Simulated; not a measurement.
Computed with an electronic-structure code, DFT PBE, scalar-relativistic, plane waves, PAW. Settings: cutoff 420 eV, Γ-centred meshes spaced at most about 0.3 Å⁻¹, and about 0.25 Å⁻¹ or finer for metals (2π included), Gaussian smearing. Spin is collinear in cells that carry moments; the others ran without spin or lost their moments.

All energies are static (0 K, no zero-point motion).

Two relaxed structures of Te₃MoF:

1. (parallel moments up to 3.1 μB) Space group P4/mmm (No. 123), tetragonal, a = 5.862 Å, c = 5.411 Å. Te on a site of symmetry 4/mmm is surrounded by 2 Mo at 2.71 Å and 4 Te at 2.93 Å; around Te on a site of symmetry mmm lie 2 F at 2.93 Å and 2 Te at 2.93 Å; Mo has 2 Te at 2.71 Å; around F lie 4 Te at 2.93 Å (long contacts).

2. (no moments) Space group Pm-3m (No. 221), cubic, a = 5.243 Å. Around Te lie 2 Mo at 2.62 Å, 4 F at 3.71 Å and 8 Te at 3.71 Å; Mo has 6 Te at 2.62 Å; around F lie 12 Te at 3.71 Å (long contacts).

Question: Which form is favoured at zero pressure, and by what margin per atom?

Answer: Cell 2 is lower, by 0.65 eV/atom. Cell 1 has space group P4/mmm (No. 123), 37.2 Å³/atom and no gap on its mesh; cell 2 has the antiperovskite type, space group Pm-3m (No. 221), 28.8 Å³/atom and no gap. Counting F or Te atoms around Mo (for each partner element, those within 1.25 times its shortest distance or 1.15 times the sum of covalent radii, where it is the nearest in units of that sum or under 1.3), cell 1 has Mo 2 and cell 2 has Mo 6. Cell 1 holds Te–Te nets (shortest 2.93 Å); in cell 2 the shortest Te–Te distance is 3.71 Å. Their magnetic states differ too. The denser one is the lower, and pressure would at first widen the difference. Even the lower one lies +0.13 eV/atom against the reference forms of the elements (uncorrected), a margin that errors in the energy of the gaseous reference can exceed. Both come from invented guesses. The lowest form computed isn't among them: it has space group P4/mmm (No. 123), 28.4 Å³/atom and lies 0.40 eV/atom below the best shown.

These runs have no spin–orbit coupling, which can matter for Te. The magnetic state reached may not be the lowest. Cells relaxed within their symmetry can be saddle points. Some types were kept out of the candidates beforehand, so the set may lack a known form.
